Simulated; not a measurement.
## Two states of EuMn2Si2

```
Eu Si Mn
1.0
    -0.00231    4.05370   -0.00331
     4.04528   -0.00231   -0.00632
     2.02973    2.03002   -5.29284
Eu Si Mn
1 2 2
Cartesian
  4.0387 0.0410 -0.1021
  2.1776 2.1229 -1.1040
  4.0047 3.9928 -4.0433
  2.0225 3.9963 -2.5327
  4.1057 1.9049 -2.7030
```

Level: r2SCAN; 500 eV; 5×5×4 (shifted by 0, 0, 0.5 steps) mesh; fermi-dirac occupations (width 0.1 eV); the program, fixed geometry.

State A: Eu1 up, Mn4 down, Mn5 down (collinear spin). State B: Eu1 up, Mn4 down, Mn5 up (collinear spin).

Problem. Which state is lower, and how do they differ?

Solution. State B is lower by 70.1 meV an atom at zero smearing; in free energy at this smearing B lies -67.1 meV an atom from A.

```json
{"state": "A", "free energy (meV/atom)": "67.1", "largest moment in a small sphere (μB)": "6.58", "net moment (μB/cell)": "0.32", "gap on mesh (eV)": "metal", "pressure (GPa)": "5.0", "largest force (eV/Å)": "1.66"}
{"state": "B", "free energy (meV/atom)": "0.0", "largest moment in a small sphere (μB)": "6.62", "net moment (μB/cell)": "6.80", "gap on mesh (eV)": "metal", "pressure (GPa)": "3.7", "largest force (eV/Å)": "1.76"}
```

Origin: a cell with some sites substituted, so it need not be a known compound. Caveats: the k mesh is coarse if the cell is a metal; atoms or cell far from equilibrium; f shells without a U or exact exchange are poorly placed.

Of two timed runs behind this (inputs of 5 atoms), the shorter needed 3.9 min of wall time and the longer 4.7 min, on one thread (processor not recorded). The program was a development build.
